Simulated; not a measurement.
## O started in the widest void in zincblende BAs, 65 atoms, charge 0

Computed with an electronic-structure code, DFT, PBEsol, PAW, plane waves.

Command:

```sh
dft run in.yaml --threads 8 --pin off --max-ram 118750MiB --runs-dir r --events-out ev --progress --plain --backend cuda --devices 0, --max-vram 170GiB
```

The input less its lattice and atoms:

```yaml
crystal:
  symmetry: { detect: false }
kpoints:
  mp_grid: { grid: [1, 1, 1], shift: [0.25, 0.25, 0.25] }
hamiltonian:
  xc: pbesol
scf:
  occupations: { method: fermi_dirac, width: 0.01 }
relax:
  f_tol: 0.03
  max_steps: 80
  escape_saddle: false
  adjacent_minimum: "off"
output:
  forces: true
  eigenvalues: true
  populations: true
```

Start:

```xyz
65
Lattice="9.5358 0.0000 0.0000 0.0000 9.5358 0.0000 0.0000 0.0000 9.5358" Properties=species:S:1:pos:R:3 pbc="T T T"
B     9.5150    0.0020    9.5275
B     9.5276    0.0042    4.7742
B     9.5057    4.7358    9.5304
B     0.0347    4.7773    4.7581
B     4.7876    9.5251    9.5347
B     4.7495    9.5115    4.7482
B     4.7897    4.7943    9.5188
B     4.7685    4.7534    4.7704
B     2.4001    2.3499    9.5306
B     2.3573    2.3594    4.8019
B     2.3766    7.1797    9.5313
B     2.3742    7.1582    4.7554
B     7.1187    2.3731    0.0041
B     7.1422    2.3905    4.7815
B     7.1679    7.1485    0.0281
B     7.1276    7.1386    4.7778
B     2.3947    9.5277    2.3843
B     2.3775    0.0030    7.1676
B     2.3657    4.7596    2.3417
B     2.3954    4.7715    7.1512
B     7.1584    9.5350    2.3973
B     7.1374    0.0086    7.1509
B     7.1298    4.7188    2.3771
B     7.1426    4.7647    7.1613
B     0.0235    2.3679    2.3903
B     9.5251    2.3867    7.1693
B     9.5119    7.1740    2.3987
B     0.0271    7.1840    7.1647
B     4.7607    2.3835    2.3905
B     4.8006    2.3997    7.1205
B     4.7751    7.1482    2.3895
B     4.7527    7.1404    7.1542
As    1.1909    1.2053    1.1669
As    1.1837    1.1592    5.9466
As    1.2029    5.9157    1.1942
As    1.2051    5.9882    5.9557
As    5.9964    1.1966    1.1646
As    5.9371    1.1841    5.9512
As    6.0120    5.9546    1.1729
As    5.9657    5.9106    5.9582
As    3.5757    3.6044    1.1879
As    3.5825    3.6071    5.9471
As    3.5941    8.3335    1.1852
As    3.5690    8.3328    5.9915
As    8.3448    3.5378    1.1787
As    8.3640    3.6075    5.9675
As    8.3390    8.3522    1.1860
As    8.3202    8.3687    6.0094
As    3.5834    1.1966    3.5448
As    3.5480    1.1828    8.3576
As    3.5478    5.9519    3.6129
As    3.5860    5.9819    8.3383
As    8.3157    1.1869    3.5941
As    8.3607    1.1850    8.3427
As    8.3552    6.0003    3.5841
As    8.3305    5.9807    8.3715
As    1.1596    3.5750    3.5842
As    1.1920    3.5782    8.3316
As    1.1889    8.3461    3.6134
As    1.1931    8.3463    8.3396
As    5.9592    3.5428    3.5565
As    5.9721    3.5727    8.3670
As    5.9494    8.3095    3.5925
As    5.9535    8.3258    8.3800
O     4.8012    4.7564    7.1740
```

Steps:

```csv
step,energy less the first (eV),largest force component (eV/Å)
start,0.000,1.406
1,-0.809,0.631
2,-1.075,0.636
3,-1.170,0.364
4,-1.224,0.166
5,-1.244,0.162
6,-1.258,0.214
7,-1.293,0.502
8,-1.394,0.769
9,-1.578,0.886
10,-1.866,1.412
11,-2.564,2.418
12,-3.644,2.731
13,-4.510,2.003
14,-4.835,2.207
15,-5.015,0.537
16,-5.024,0.286
17,-5.036,0.035
18,-5.036,0.018
```

A structure on the way, about -1.07 eV from the start:

```
B As O
1.0
     9.53576    0.00000    0.00000
     0.00000    9.53576    0.00000
     0.00000    0.00000    9.53576
B As O
32 32 1
Direct
  0.99986 0.99918 0.99980
  0.99891 0.99953 0.50030
  0.00057 0.49963 0.00161
  0.99990 0.50040 0.49891
  0.49971 0.99984 0.00012
  0.49858 0.99961 0.49940
  0.49768 0.50140 0.01030
  0.49839 0.49900 0.49298
  0.24971 0.25103 0.99980
  0.24814 0.24841 0.49834
  0.24706 0.75181 0.00122
  0.25038 0.74998 0.50068
  0.75481 0.24382 0.00551
  0.74913 0.25060 0.50165
  0.74926 0.74947 0.99919
  0.75394 0.75346 0.49617
  0.24986 0.99937 0.24930
  0.24967 0.00037 0.74943
  0.24903 0.49936 0.25114
  0.24208 0.49897 0.74934
  0.74876 0.99834 0.25069
  0.74839 0.00012 0.75088
  0.75079 0.50044 0.25077
  0.76468 0.49906 0.75113
  0.99939 0.24910 0.25080
  0.00007 0.24802 0.74984
  0.00104 0.74909 0.24884
  0.99982 0.75126 0.75012
  0.49955 0.24807 0.24941
  0.49756 0.24445 0.74850
  0.49879 0.74980 0.25006
  0.50037 0.75602 0.74984
  0.12394 0.12476 0.12460
  0.12370 0.12410 0.62488
  0.12494 0.62545 0.12460
  0.12286 0.62611 0.62452
  0.62459 0.12337 0.12627
  0.62366 0.12381 0.62440
  0.62518 0.62553 0.12694
  0.62595 0.62425 0.62550
  0.37405 0.37375 0.12718
  0.37193 0.37527 0.62386
  0.37403 0.87460 0.12392
  0.37359 0.87644 0.62487
  0.87390 0.37476 0.12537
  0.87824 0.37412 0.62376
  0.87430 0.87475 0.12525
  0.87350 0.87521 0.62518
  0.37302 0.12451 0.37508
  0.37485 0.12414 0.87543
  0.37382 0.62529 0.37337
  0.37353 0.62300 0.87530
  0.87301 0.12508 0.37526
  0.87459 0.12423 0.87512
  0.87505 0.62519 0.37453
  0.87773 0.62623 0.87599
  0.12447 0.37461 0.37446
  0.12241 0.37446 0.87550
  0.12393 0.87517 0.37464
  0.12484 0.87624 0.87544
  0.62430 0.37413 0.37409
  0.62704 0.37561 0.87616
  0.62411 0.87476 0.37515
  0.62469 0.87514 0.87570
  0.51941 0.50014 0.75861
```

End:

```
B As O
1.0
     9.53576    0.00000    0.00000
     0.00000    9.53576    0.00000
     0.00000    0.00000    9.53576
B As O
32 32 1
Direct
  0.99930 0.99978 0.00167
  0.99631 0.99721 0.50199
  0.00443 0.49853 0.00710
  0.99919 0.49943 0.50118
  0.49847 0.00182 0.00511
  0.49871 0.99998 0.50095
  0.49967 0.49977 0.00029
  0.47891 0.47526 0.49205
  0.24892 0.24931 0.00145
  0.23601 0.23655 0.49732
  0.25113 0.74667 0.99987
  0.25034 0.74894 0.50308
  0.74669 0.25095 0.99994
  0.74680 0.25235 0.50228
  0.75140 0.75172 0.00541
  0.75269 0.75308 0.49815
  0.24772 0.99655 0.25042
  0.24939 0.99966 0.75210
  0.24954 0.49801 0.25227
  0.24891 0.49643 0.74767
  0.74834 0.00094 0.25255
  0.74898 0.00204 0.75260
  0.74756 0.49847 0.25052
  0.76471 0.50747 0.76500
  0.99665 0.24839 0.25092
  0.99801 0.25042 0.75157
  0.00039 0.74825 0.25234
  0.00175 0.75011 0.75358
  0.49715 0.24621 0.24831
  0.49582 0.24980 0.74846
  0.49881 0.74803 0.25203
  0.50385 0.76189 0.75997
  0.12397 0.12445 0.12698
  0.11815 0.11919 0.62768
  0.12775 0.62338 0.12899
  0.12444 0.62442 0.62669
  0.62345 0.12528 0.12660
  0.62317 0.12583 0.62640
  0.62429 0.62486 0.12641
  0.65427 0.65419 0.65623
  0.37441 0.37466 0.12563
  0.35533 0.35644 0.61958
  0.37446 0.87287 0.12644
  0.37611 0.87579 0.62765
  0.87349 0.37441 0.12621
  0.87362 0.37846 0.62803
  0.87587 0.87635 0.12981
  0.87541 0.87592 0.62889
  0.37180 0.12165 0.37466
  0.37495 0.12512 0.87761
  0.37310 0.62333 0.37664
  0.37743 0.62327 0.87217
  0.87279 0.12553 0.37899
  0.87417 0.12640 0.87743
  0.87402 0.62314 0.37596
  0.88508 0.62765 0.88805
  0.12166 0.37259 0.37541
  0.12491 0.37497 0.87711
  0.12410 0.87352 0.37854
  0.12645 0.87498 0.87789
  0.62108 0.37018 0.37021
  0.62403 0.37804 0.87295
  0.62338 0.87501 0.37631
  0.62658 0.88226 0.88470
  0.54477 0.51507 0.61606
```

The calculation finished and met its thresholds.

Time: 15 s of wall time on one NVIDIA GB200 with 8 processor threads, on a host shared with other runs; peak host memory 1.9 GiB.

(1) How much energy did the relaxation gain, and which atom moved most?

The one k point has no symmetry partners, which can distort the end along one axis.

## Answers

(1) 5.04 eV in 18 steps, from a start with small random displacements (neighbours that lie too close to an added atom are first pushed off); atom 65 (O) moved 1.37 Å, the median atom 0.04 Å (drift of the whole cell removed).
